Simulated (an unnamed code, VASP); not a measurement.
# Cross-check of SiH32C191 (C(111) slab, H on both faces) between VASP and the unnamed code

One calculation is typed for both programs; each brings its own data sets. How far apart do they land? Of the first pair: The structure shown is the start of the unnamed-code relaxation below; VASP solves that cell, so the two are compared at the walk's first step.

Program: the unnamed code. Level of theory: plane waves, with VASP 6.6.1 beside it; PBEsol. Results are calculated unless marked as measured.

## (1) The starting structure

The cell holds 224 atoms: 191 C, 1 Si and 32 H. Cell: a = 10.089 Å, b = 10.089 Å, c = 24.992 Å, α = 90.0°, β = 90.0°, γ = 120.0°. It derives from C (diamond-structure). As first built, before any earlier steps moved the atoms or strained the cell (in the runner's words): diamond-structure C (a = 3.567 A), (111) slab of 12 atomic planes, 4 x 4 surface cells, H on the broken bonds of both faces; displaced by a Gaussian of 0.02 A. Vacuum lies along c. Nearest the centre at fractional (0.084, 0.167, 0.613): Si192 at 0.00 Å, C187 at 1.54 Å, C189 at 1.54 Å, C45 at 1.54 Å, C81 at 1.54 Å, C188 at 2.51 Å, C80 at 2.51 Å, C116 at 2.51 Å.

## (2) the unnamed code: relaxation, PBEsol

The unnamed code runs on its default PAW (the set named soft_2) files.

The two programs are compared at the cell with which this relaxation starts, whose forces are those of its first step.

The input, input.yaml:

```yaml
crystal:
  lattice:
    - [10.089, 0.0, 0.0]
    - [-5.0445, 8.73733, 0.0]
    - [0.0, 0.0, 24.99189]
  atoms:
    - { symbol: C, position: [0.33346, 0.91664, 0.30503] }
    - { symbol: C, position: [0.25012, 2.0e-05, 0.28579] }
[... 5 atom lines left out ...]
    - { symbol: C, position: [0.25014, 0.99996, 0.53074] }
[... 2 atom lines left out ...]
    - { symbol: C, position: [0.25015, 0.99999, 0.71412] }
[... 9 atom lines left out ...]
    - { symbol: C, position: [0.16681, 0.58333, 0.63302] }
[... 21 atom lines left out ...]
    - { symbol: C, position: [0.33343, 0.41661, 0.55112] }
    - { symbol: C, position: [0.25016, 0.49997, 0.53074] }
    - { symbol: C, position: [0.16683, 0.33335, 0.63303], spin: 0.6 }
    - { symbol: C, position: [0.33348, 0.41665, 0.61271] }
    - { symbol: C, position: [0.25018, 0.5, 0.71413] }
    - { symbol: C, position: [0.16685, 0.33335, 0.69488] }
[... 8 atom lines left out ...]
    - { symbol: C, position: [0.41683, 0.58333, 0.63305] }
[... 9 atom lines left out ...]
    - { symbol: C, position: [0.83348, 0.91665, 0.5511] }
    - { symbol: C, position: [0.75013, 0.99997, 0.53073] }
    - { symbol: C, position: [0.66687, 0.83331, 0.63303] }
    - { symbol: C, position: [0.83354, 0.9167, 0.61266] }
    - { symbol: C, position: [0.7502, 4.0e-05, 0.71412] }
[... 5 atom lines left out ...]
    - { symbol: C, position: [0.25014, 0.24998, 0.46918] }
[... 1 atom line left out ...]
    - { symbol: C, position: [0.33345, 0.16666, 0.55112] }
    - { symbol: C, position: [0.25013, 0.24999, 0.53072] }
    - { symbol: C, position: [0.16684, 0.08332, 0.63303], spin: 0.6 }
    - { symbol: C, position: [0.33346, 0.16662, 0.61268] }
    - { symbol: C, position: [0.25014, 0.25, 0.71415] }
    - { symbol: C, position: [0.16682, 0.08337, 0.69489] }
[... 8 atom lines left out ...]
    - { symbol: C, position: [0.41678, 0.33331, 0.63304] }
[... 2 atom lines left out ...]
    - { symbol: C, position: [0.41686, 0.33332, 0.69491] }
[... 16 atom lines left out ...]
    - { symbol: C, position: [9.0e-05, 0.0, 0.46917] }
[... 1 atom line left out ...]
    - { symbol: C, position: [0.08349, 0.91663, 0.55109] }
    - { symbol: C, position: [0.00013, 0.99994, 0.53072] }
    - { symbol: C, position: [0.91689, 0.83336, 0.63299] }
    - { symbol: C, position: [0.08357, 0.91669, 0.61267] }
    - { symbol: C, position: [0.00016, 0.99998, 0.71411] }
    - { symbol: C, position: [0.91686, 0.83333, 0.69481] }
[... 42 atom lines left out ...]
    - { symbol: C, position: [0.83348, 0.16664, 0.55113] }
[... 1 atom line left out ...]
    - { symbol: C, position: [0.66688, 0.08334, 0.63303] }
    - { symbol: C, position: [0.83353, 0.16667, 0.61269] }
[... 8 atom lines left out ...]
    - { symbol: C, position: [0.0835, 0.41668, 0.55111] }
[... 1 atom line left out ...]
    - { symbol: C, position: [0.91678, 0.33329, 0.63301] }
    - { symbol: C, position: [0.08349, 0.41669, 0.61266] }
[... 1 atom line left out ...]
    - { symbol: C, position: [0.91686, 0.33334, 0.69487] }
[... 4 atom lines left out ...]
    - { symbol: C, position: [0.00011, 0.24996, 0.46916] }
[... 1 atom line left out ...]
    - { symbol: C, position: [0.08349, 0.16663, 0.55112], spin: 0.6 }
    - { symbol: C, position: [0.00017, 0.24996, 0.53072] }
    - { symbol: C, position: [0.91686, 0.08337, 0.63302], spin: 0.6 }
    - { symbol: Si, position: [0.08352, 0.16668, 0.61267], spin: 0.6 }
    - { symbol: C, position: [0.00021, 0.25002, 0.71412] }
    - { symbol: C, position: [0.91685, 0.08335, 0.69486] }
[... 31 atom lines left out ...]
    - { symbol: H, position: [0.00022, 0.24992, 0.75871] }
magnetization:
  spin_polarized: true
kpoints:
  mp_grid: { grid: [1, 1, 1] }
hamiltonian:
  xc: pbesol
scf:
  occupations: { method: fermi_dirac, width: 0.025 }
  lower_state_search: "off"
output:
  forces: true
  eigenvalues: true
relax:
  f_tol: 0.05
  max_steps: 90
```

Started as:

```console
> dft run input.yaml --threads 4 --pin off --max-ram 15872MiB --backend cpu --events-out ev --progress --plain --runs-dir out
```

Numbers of over 12 decimals in the logs are rounded to 6 here.

What it wrote:

```text
Engine: dft, x86_64-unknown-linux-gnu
Pseudopotentials: kind: paw
Pseudopotential: C, paw, valence charge 4, recommended cutoff 420 eV (normal), C.paw
Pseudopotential: Si, paw, valence charge 4, recommended cutoff 420 eV (normal), Si.paw
Pseudopotential: H, paw, valence charge 1, recommended cutoff 420 eV (normal), H.paw
Functional definition: PBEsol
  exchange = pbesol_x
  correlation = pbesol_c
Crystal: 224 atoms, lattice volume = 2203.058 Å³
Basis set: ecut = 420 eV, 43055 PW (Γ), exchange–correlation on 144×144×360 points (8 copies of the dense FFT grid, shifted against one another)
Bands: 626, of which v1, the nominal top of the filled ones, is band 400 counted from 1 (399 counted from 0)
Symmetry: 1 space group operations
Space group: P1 (ITA 1), of the structure as read, at distance tolerance 1.3e-4 Å
Magnetic group: BNS 1.1 (UNI 1), of the structure as read, at distance tolerance 1.3e-4 Å
k-points: 1
Non-local potential: C, projectors of the file, l = 0: 2, l = 1: 2, l = 2: 1
Non-local potential: Si, projectors of the file, l = 0: 2, l = 1: 2, l = 2: 2
Non-local potential: H, projectors of the file, l = 0: 2, l = 1: 1
PAW form: soft (Blöchl's): semilocal exchange-correlation on the pseudo side does not see the compensation charge
PAW frozen core: C, regenerated for the run's functional, and the local potential with it (the file was generated under x = pbe(κ = 0.804, μ = 0.219515), c = pbe(β = 0.066725))
PAW frozen core: Si, regenerated for the run's functional, and the local potential with it (the file was generated under x = pbe(κ = 0.804, μ = 0.219515), c = pbe(β = 0.066725))
PAW one-centre angular grid: C, 110 points (default); XC on 64 Gauss nodes
PAW one-centre angular grid: Si, 110 points (default); XC on 64 Gauss nodes
PAW one-centre angular grid: H, 110 points (default); XC on 64 Gauss nodes
Initial density: superposition of atomic densities (neutral atoms: chi_scale 0, normalization atom)
Starting moments: Σ|m| = 3 μB on 5 of 224 sites
Initial wavefunctions: pseudopotential atomic-orbital guess
Functional: x = pbesol(κ = 0.804, μ = 0.123457), c = pbesol(β = 0.046)
SCF iter   1: F=—  HF=-48303.593009 eV  |F-HF|=—  |Δ(HF+E_count)|=         —  Δρ=5.50e-2 (↑5.34e-2 ↓5.50e-2)  dr2=2.21e2  dr2_m=5.28e-1  M=0.000 μB ∫|m|=0.529 μB  β_m=0.30  ethr=3.10e-3  ⟨swp⟩=8.0  Hψ=7141  notcnv=0  defer=299
preconditioner: auto → Resta (q_TF=auto, 2.304 Å⁻¹)  ε∞=2.7  [insulator: Δε(μ)=5.087 eV  Ē_g=17.295 eV  σ=0.025 eV  W_gap=1.00  n_scr=474 (ndim 8)  ℏωp=22.4 eV  f_vac=0.395  D(μ)=0.00/eV (n_scr^D=0)  ε∞_Penn≈2.7  vacuum switching on, ρ_ref=2.2e-2 e/Å³]
spin=Collinear: Resta preconditioning applied to the charge; magnetization (m = ρ↑ − ρ↓) channel mixes plain (no charge-response kernel on spin).
SCF iter   2: F=—  HF=-48262.282282 eV  |F-HF|=—  |Δ(HF+E_count)|=    4.13e1  Δρ=3.77e-2 (↑3.67e-2 ↓3.77e-2)  dr2=9.86e1  dr2_m=2.78e-1  M=0.000 μB ∫|m|=0.555 μB  β_m=0.30  ethr=3.10e-3  ⟨swp⟩=3.0  Hψ=2166  notcnv=0  defer=424
SCF iter   3: F=—  HF=-48229.864631 eV  |F-HF|=—  |Δ(HF+E_count)|=    3.24e1  Δρ=8.79e-3 (↑8.79e-3 ↓7.99e-3)  dr2=4.55e0  dr2_m=1.45e-1  M=0.000 μB ∫|m|=0.311 μB  β_m=0.30  ethr=3.10e-3  ⟨swp⟩=5.0  Hψ=3294  notcnv=0  defer=434
SCF iter   4: F=—  HF=-48229.179381 eV  |F-HF|=—  |Δ(HF+E_count)|=   6.85e-1  Δρ=3.32e-3 (↑3.02e-3 ↓3.32e-3)  dr2=3.45e-1  dr2_m=7.68e-2  M=0.000 μB ∫|m|=0.242 μB  β_m=0.30  ethr=5.69e-4  ⟨swp⟩=8.0  Hψ=1603  notcnv=0  defer=434
SCF iter   5: F=—  HF=-48229.240751 eV  |F-HF|=—  |Δ(HF+E_count)|=   6.14e-2  Δρ=2.21e-3 (↑2.01e-3 ↓2.21e-3)  dr2=1.06e-1  dr2_m=4.18e-2  M=0.000 μB ∫|m|=0.180 μB  β_m=0.30  ethr=4.31e-5  ⟨swp⟩=5.5  Hψ=2264  notcnv=0  defer=437
SCF iter   6: F=—  HF=-48229.314275 eV  |F-HF|=—  |Δ(HF+E_count)|=   7.35e-2  Δρ=1.22e-3 (↑1.22e-3 ↓1.10e-3)  dr2=1.23e-2  dr2_m=2.29e-2  M=0.000 μB ∫|m|=0.140 μB  β_m=0.30  ethr=1.33e-5  ⟨swp⟩=4.0  Hψ=1650  notcnv=0  defer=434
SCF iter   7: F=—  HF=-48229.329928 eV  |F-HF|=—  |Δ(HF+E_count)|=   1.57e-2  Δρ=8.62e-4 (↑7.70e-4 ↓8.62e-4)  dr2=4.57e-3  dr2_m=1.26e-2  M=0.000 μB ∫|m|=0.109 μB  β_m=0.30  ethr=1.54e-6  ⟨swp⟩=2.0  Hψ=1976  notcnv=0  defer=434
Mixer restart at iter 7: flushing history
spin-set hold released at iteration 7 (site moments contracting): the magnetisation degrees of freedom join the quasi-Newton model from the next iteration; the mixer history was flushed
SCF iter   8: F=—  HF=-48229.334909 eV  |F-HF|=—  |Δ(HF+E_count)|=   4.98e-3  Δρ=6.22e-4 (↑5.86e-4 ↓6.22e-4)  dr2=1.25e-3  dr2_m=6.98e-3  M=0.000 μB ∫|m|=0.086 μB  β_m=0.65  ethr=5.71e-7  ⟨swp⟩=2.0  Hψ=1371  notcnv=0  defer=434
SCF iter   9: F=—  HF=-48229.341834 eV  |F-HF|=—  |Δ(HF+E_count)|=   6.92e-3  Δρ=1.24e-4 (↑8.46e-5 ↓1.24e-4)  dr2=3.63e-4  dr2_m=1.99e-4  M=0.000 μB ∫|m|=0.022 μB  β_m=0.65  ethr=1.56e-7  ⟨swp⟩=3.0  Hψ=1816  notcnv=0  defer=434
[...]
- { symbol: C, position: [0.084642, 0.913007, 0.613320] }
    - { symbol: C, position: [-0.000563008, 0.998570, 0.715543] }
    - { symbol: C, position: [0.916534, 0.832766, 0.695435] }
    - { symbol: C, position: [0.583469, 0.166637, 0.304644] }
    - { symbol: C, position: [0.500187, 0.249950, 0.285309] }
    - { symbol: C, position: [0.416855, 0.083314, 0.386874] }
    - { symbol: C, position: [0.583483, 0.166660, 0.366507] }
    - { symbol: C, position: [0.500280, 0.250045, 0.468851] }
    - { symbol: C, position: [0.416878, 0.083301, 0.448500] }
    - { symbol: C, position: [0.583434, 0.166563, 0.551101] }
    - { symbol: C, position: [0.500172, 0.249892, 0.530601] }
    - { symbol: C, position: [0.419186, 0.083386, 0.633325] }
    - { symbol: C, position: [0.583391, 0.166476, 0.612907] }
    - { symbol: C, position: [0.500653, 0.250112, 0.714556] }
    - { symbol: C, position: [0.417446, 0.083091, 0.695533] }
    - { symbol: C, position: [0.833397, 0.416725, 0.304479] }
    - { symbol: C, position: [0.750142, 0.499981, 0.285146] }
    - { symbol: C, position: [0.666846, 0.333387, 0.386821] }
    - { symbol: C, position: [0.833340, 0.416784, 0.366303] }
    - { symbol: C, position: [0.750141, 0.499980, 0.468998] }
    - { symbol: C, position: [0.666823, 0.333342, 0.448501] }
    - { symbol: C, position: [0.833533, 0.416589, 0.551133] }
    - { symbol: C, position: [0.750143, 0.499982, 0.530702] }
    - { symbol: C, position: [0.666807, 0.333309, 0.633212] }
[...]
- { symbol: C, position: [0.083477, 0.166649, 0.366353] }
    - { symbol: C, position: [-0.000884357, 0.251009, 0.467872] }
    - { symbol: C, position: [0.916357, 0.083089, 0.448102] }
    - { symbol: C, position: [0.083474, 0.166649, 0.543904] }
    - { symbol: C, position: [-0.000782825, 0.250906, 0.528877] }
    - { symbol: C, position: [0.896774, 0.073299, 0.636461] }
    - { symbol: Si, position: [0.083474, 0.166648, 0.613444] }
    - { symbol: C, position: [-0.000565754, 0.250687, 0.715542] }
    - { symbol: C, position: [0.912203, 0.081012, 0.697722] }
    - { symbol: H, position: [0.250346, -0.000218992, 0.240751] }
    - { symbol: H, position: [0.255789, 0.994341, 0.761023] }
    - { symbol: H, position: [0.250284, 0.750054, 0.240860] }
    - { symbol: H, position: [0.250757, 0.750284, 0.759256] }
    - { symbol: H, position: [0.500075, -0.000154917, 0.240860] }
    - { symbol: H, position: [0.499834, -0.000630396, 0.759254] }
    - { symbol: H, position: [0.250350, 0.500382, 0.240752] }
    - { symbol: H, position: [0.255787, 0.511271, 0.761023] }
    - { symbol: H, position: [0.500077, 0.750045, 0.240860] }
    - { symbol: H, position: [0.499841, 0.750292, 0.759255] }
    - { symbol: H, position: [0.749749, -0.000216795, 0.240751] }
    - { symbol: H, position: [0.738854, -0.00565854, 0.761024] }
    - { symbol: H, position: [0.250186, 0.250008, 0.240715] }
    - { symbol: H, position: [0.254509, 0.252164, 0.760087] }
    - { symbol: H, position: [0.500230, 0.500301, 0.240733] }
    - { symbol: H, position: [0.501369, 0.500577, 0.759138] }
    - { symbol: H, position: [0.749829, 0.749894, 0.240733] }
    - { symbol: H, position: [0.749539, 0.748756, 0.759140] }
    - { symbol: H, position: [0.000124023, 0.999934, 0.240715] }
    - { symbol: H, position: [0.997960, 0.995617, 0.760091] }
    - { symbol: H, position: [0.500230, 0.249753, 0.240731] }
    - { symbol: H, position: [0.501372, 0.250618, 0.759137] }
    - { symbol: H, position: [0.750143, 0.499979, 0.240565] }
    - { symbol: H, position: [0.750151, 0.499980, 0.758888] }
    - { symbol: H, position: [0.000367489, 0.749895, 0.240734] }
    - { symbol: H, position: [0.999513, 0.748758, 0.759142] }
    - { symbol: H, position: [0.749835, 0.249757, 0.240732] }
    - { symbol: H, position: [0.749549, 0.250617, 0.759139] }
    - { symbol: H, position: [0.000363212, 0.500291, 0.240735] }
    - { symbol: H, position: [-0.000489163, 0.500584, 0.759139] }
    - { symbol: H, position: [0.00012115, 0.250004, 0.240716] }
    - { symbol: H, position: [-0.00204643, 0.252167, 0.760091] }
```

Wall time 8.6 min (4 threads of Intel Xeon Platinum 8259CL at 2.50GHz (Skylake/Cascade Lake), shared host); peak memory 6.4 GiB.

## (3) VASP: single point, PBEsol, start cell, pair 1

The same cell, functional, mesh and smearing now go to VASP, with its own data sets.

Lines of VASP's logs that name or quote its potential files are left out.

The input, INCAR:

```
SYSTEM = SiH32C191
PREC = Accurate
ENCUT = 520
EDIFF = 1E-06
NELM = 200
ISMEAR = -1
SIGMA = 0.025
LREAL = Auto
ALGO = Normal
GGA = PS
NBANDS = 556
ISPIN = 2
MAGMOM = 0 -0 -0 0 0 0 -0 0 0 -0 0 -0 0 -0 -0 0 -0 0 -0 0 0 -0 0 -0 0 -0 -0 0 -0 0 -0 0 0 -0 0 -0 0 -0 0 -0 0 -0 -0 0 0 -0 0 -0 -0 -0 -0 0 -0 0 -0 0 0 0 0 -0 0 -0 -0 -0 0 0 -0 0 0 -0 0 -0 0 -0 0 -0 0 -0 -0 -0 0 -0 0 -0 -0 -0 -0 0 -0 0 0 0 0 0 -0 0 -0 -0 -0 0 -0 0 -0 0 -0 0 -0 0 0 -0 -0 -0 0 0 -0 -0 0 -0 0 0 0 -0 -0 0 -0 0 -0 0 0 0 -0 -0 -0 0 -0 0 -0 0 -0 0 -0 0 -0 0 0 -0 -0 0 -0 0 -0 0 -0 0 -0 0 0 -0 -0 -0 -0 0 -0 0 0 -0 -0 -0 0 -0 -0 -0 -0 0 -0 0 0 -0 -0 0 0 -0 0 -0 0 -0 0 -0 0 0 -0 -0 0 -0 0 -0 0 -0 0 -0 0 -0 0 -0 0 -0 0 0 0 0 0 -0 0 0 -0 0 0 0 0 0 -0 0 0 -0
LORBIT = 11
LWAVE = .FALSE.
LCHARG = .FALSE.
ISIF = 2
LASPH = .TRUE.
GGA_COMPAT = .FALSE.
```

The input, POSCAR:

```
SiH32C191
1.0
   10.0890000000      0.0000000000      0.0000000000
   -5.0445000000      8.7373300000      0.0000000000
    0.0000000000      0.0000000000     24.9918900000
C Si H
191 1 32
Direct
    0.3334620343      0.9166415827      0.3050309520
    0.2501254307      0.0000228903      0.2857887099
[... 5 atom lines left out ...]
    0.2501446600      0.9999622310      0.5307401721
[... 2 atom lines left out ...]
    0.2501461933      0.9999851213      0.7141196604
[... 9 atom lines left out ...]
    0.1668035700      0.5833246541      0.6330213521
[... 21 atom lines left out ...]
    0.3334337186      0.4166146866      0.5511187829
    0.2501632473      0.4999696704      0.5307401721
    0.1668342206      0.3333512641      0.6330293547
    0.3334806217      0.4166490221      0.6127107634
    0.2501804150      0.5000040058      0.7141316643
    0.1668540442      0.3333512641      0.6948814195
[... 8 atom lines left out ...]
    0.4168283495      0.5833246541      0.6330493612
[... 9 atom lines left out ...]
    0.8334776687      0.9166530279      0.5510987764
    0.7501305590      0.9999736762      0.5307281682
    0.6668678480      0.8333094893      0.6330293547
    0.8335402061      0.9166988084      0.6126587465
    0.7502005357      0.0000343354      0.7141196604
[... 5 atom lines left out ...]
    0.2501386164      0.2499848352      0.4691802021
[... 1 atom line left out ...]
    0.3334559908      0.1666641869      0.5511187829
    0.2501287046      0.2499848352      0.5307201656
    0.1668362583      0.0833206483      0.6330293547
    0.3334628358      0.1666184063      0.6126787530
    0.2501344272      0.2499962803      0.7141516708
    0.1668195015      0.0833664289      0.6948894221
[... 8 atom lines left out ...]
    0.4167766391      0.3333054835      0.6330413586
[... 2 atom lines left out ...]
    0.4168616559      0.3333169286      0.6949094286
[... 16 atom lines left out ...]
    0.0000892061      0.0000000000      0.4691681982
[... 1 atom line left out ...]
    0.0834910030      0.9166301376      0.5510907738
    0.0001282589      0.9999393407      0.5307201656
    0.9168857824      0.8333552699      0.6329893417
    0.0835691748      0.9166873633      0.6126707504
    0.0001610610      0.9999851213      0.7141116578
    0.9168644255      0.8333323796      0.6948093962
[... 42 atom lines left out ...]
    0.8334841928      0.1666412966      0.5511307868
[... 1 atom line left out ...]
    0.6668774388      0.0833435386      0.6330293547
    0.8335310958      0.1666756320      0.6126907569
[... 8 atom lines left out ...]
    0.0835027453      0.4166833575      0.5511107803
[... 1 atom line left out ...]
    0.9167808283      0.3332940383      0.6330093482
    0.0834886443      0.4166948026      0.6126587465
[... 1 atom line left out ...]
    0.9168631893      0.3333398189      0.6948694156
[... 4 atom lines left out ...]
    0.0001123036      0.2499619449      0.4691601956
[... 1 atom line left out ...]
    0.0834933379      0.1666298515      0.5511187829
    0.0001717743      0.2499619449      0.5307201656
    0.9168541927      0.0833664289      0.6330213521
    0.0002102990      0.2500191706      0.7141196604
    0.9168484702      0.0833549837      0.6948614130
    0.0835162281      0.1666756320      0.6126707504
[... 31 atom lines left out ...]
    0.0002182665      0.2499161643      0.7587101256
```

The input, KPOINTS:

```
Automatic mesh
0
Gamma
1 1 1
0 0 0
```

PAW data sets: C, Si and H (PBE family, release 64).

Started as:

```console
> export OMP_NUM_THREADS=3
> mpirun -np 1 vasp_gam
```

What it wrote:

```text
[banner, memory and clock lines left out]
running    1 mpi-ranks, on    1 nodes
[...]
Offloading initialized ...    1 GPUs detected
[...]
|                                                                             |
|               ----> ADVICE to this user running VASP <----                  |
|                                                                             |
|     You enforced a specific xc type in the INCAR file but a different       |
|     [... a line on the potential file left out ...]
|     I HOPE YOU KNOW WHAT YOU ARE DOING!                                     |
|                                                                             |

 LDA part: xc-table for (Slater+PW92), standard interpolation
 POSCAR, INCAR and KPOINTS ok, starting setup
[...]
entering main loop
       N       E                     dE             d eps       ncg     rms          rms(c)
DAV:   1     0.768364400490E+04    0.76836E+04   -0.43784E+05  2256   0.140E+03
DAV:   2    -0.105991956329E+04   -0.87436E+04   -0.81565E+04  3376   0.348E+02
DAV:   3    -0.199916098521E+04   -0.93924E+03   -0.92673E+03  2792   0.115E+02
DAV:   4    -0.203259522665E+04   -0.33434E+02   -0.33331E+02  3000   0.230E+01
[...]
DAV:  25    -0.194319092126E+04   -0.78122E-05   -0.23484E-07  1792   0.396E-04    0.240E-04
DAV:  26    -0.194319092270E+04   -0.14399E-05   -0.59879E-08  1920   0.247E-04    0.160E-04
DAV:  27    -0.194319092294E+04   -0.24302E-06   -0.15173E-08  1920   0.136E-04
   1 F= -.19431909E+04 E0= -.19431909E+04  d E =-.266899E-10  mag=     0.0000
```

From OUTCAR (step 3):

```text
 magnetization (x)
# of ion       s       p       d       tot
------------------------------------------
    1        0.000   0.000   0.000   0.000
    2       -0.000  -0.000   0.000  -0.000
    3       -0.000   0.000   0.000   0.000
    4       -0.000  -0.000   0.000  -0.000
    5       -0.000  -0.000   0.000  -0.000
    6       -0.000  -0.000   0.000  -0.000
[...]
222       -0.000   0.000   0.000  -0.000
  223       -0.000  -0.000   0.000  -0.000
  224        0.000  -0.000   0.000   0.000
--------------------------------------------------
tot         -0.000  -0.000   0.000  -0.000
```

[end of part 1 of 2]

[Lines on the potential files, build, host, timing and source positions are cut from VASP's logs without a mark.]

[Logs are printed without paths, hosts, clocks, repeated set-up lines and the standing remarks that a program may print on its own settings, such as how far it seeks lower states.]

[Hosts, paths, dates, database ids (printed as entryN), source tags and the programs' standing remarks are cut or masked in the printed files.]

[VASP runs that did not converge can be left out without a line of their own.]
